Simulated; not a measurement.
Base run

Input (lattice in Å, positions in fractions of it; a bare `kind: paw` takes the build's default datasets)
```yaml
crystal:
  lattice:
    - [4.11084, 0.008434, -0.040399]
    - [0.008434, 3.925944, -0.010177]
    - [-0.040399, -0.010177, 4.029799]
  atoms:
    - { symbol: W, position: [0.246726, 0.661749, 0.226252], spin: 2.0 }
    - { symbol: O, position: [0.757873, 0.668797, 0.187007] }
    - { symbol: F, position: [0.238901, 1.162613, 0.235276] }
    - { symbol: F, position: [0.267513, 0.663199, 0.692709] }
kpoints:
  mp_grid: { grid: [2, 2, 2] }
hamiltonian:
  xc: pbe
  pseudopotentials: { kind: paw }
  hubbard: { sites: [{ species: W, l: d, u_eff: 3.0 }] }
scf:
  occupations: { method: fermi_dirac, width: 0.15 }
output:
  forces: true
  stress: true
  eigenvalues: true
magnetization:
  spin_polarized: true
```

The calculation used PBE+U, plane waves, PAW datasets (generated soft set 1).

The cutoff used is 420 eV.

The stress includes the program's correction for the finite plane-wave basis.

The base run takes the build's default projectors for U.

It gives a pressure of 2.79 GPa and an rms force of 2.196 eV/Å.

Task: What changes with orthogonalised all-electron atomic projectors for U?

Result: The pressure rises by 0.03 GPa, the forces move by 1.6 meV/Å (rms).

Task: What changes with atomic projectors for U?

Result: The pressure falls by 0.73 GPa, the forces move by 78.9 meV/Å (rms).

The k-mesh is coarse, so these values belong to this mesh and can lie far from the converged ones. The program warned that the forces were not fully converged. The cell is a model and need not be the structure known for this compound. With open shells the self-consistent state may not be the lowest one.
